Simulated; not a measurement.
Level of theory: DFT PBE, scalar-relativistic, plane waves, PAW. Settings: cutoff 420 eV, Γ-centred meshes spaced at most about 0.3 Å⁻¹, and about 0.25 Å⁻¹ or finer for metals (2π included), Gaussian smearing. No spin polarisation.

All energies are static (0 K, no zero-point motion).

Two relaxed structures of Ge₄I:

A.

```
CELL_PARAMETERS angstrom
2.74586 -1.78131 0.00000
2.74586 1.78131 0.00000
-1.13530 0.00000 12.99068
ATOMIC_POSITIONS crystal
Ge 0.51819 0.51819 0.72253
Ge 0.84479 0.84479 0.57805
Ge 0.15521 0.15521 0.42195
Ge 0.48181 0.48181 0.27747
I 0.00000 0.00000 0.00000
```

B.

```
CELL_PARAMETERS angstrom
-2.24938 4.88634 3.07003
2.24938 -4.88634 3.07003
2.24938 4.88634 -3.07003
ATOMIC_POSITIONS crystal
Ge 0.40852 0.69687 0.71166
Ge 0.22829 0.36090 0.86739
Ge 0.98521 0.69687 0.28835
Ge 0.49350 0.36090 0.13261
I 0.88411 0.38411 0.50000
```

Task: Which form is favoured at zero pressure, and by what margin per atom?

Result: B is lower, by 216 meV/atom. A has space group C2/m (No. 12), 25.4 Å³/atom and no gap on its mesh; B has space group Imm2 (No. 44), 27.0 Å³/atom and no gap. Counting Ge atoms around I (those within 1.25 times the shortest such distance or 1.15 times the sum of covalent radii; a plus sign parts nearer from farther groups; the shortest distance is added where it is long for a bond), A has I 6+2 from 4.0 Å and B has I 2. B holds Ge–Ge bonds in all directions (shortest 2.56 Å); in A the shortest Ge–Ge distance is 2.71 Å, near bonding range too. Even the lower one lies +0.16 eV/atom against the reference forms of the elements (uncorrected), so neither is stable at this level. In A, Ge on its first site is surrounded by 3 Ge at 2.71 Å; Ge on its second site is surrounded by 6 Ge at 2.71–2.83 Å; I has 4 I at 3.27 Å and 2 I at 3.56 Å. In B, around Ge on its first site lie 3 Ge at 2.56–2.58 Å and 1 I at 2.82 Å; Ge on its second site is surrounded by 4 Ge at 2.56–2.59 Å; I is surrounded by 2 Ge at 2.82 Å. Both come from invented guesses.

Weakly bound directions are ill-defined at this level, which has no dispersion term (C2/m), and this can change margins and order among such cells. Spin–orbit coupling, which can matter for I, is left out. Cells relaxed within their symmetry can be saddle points.
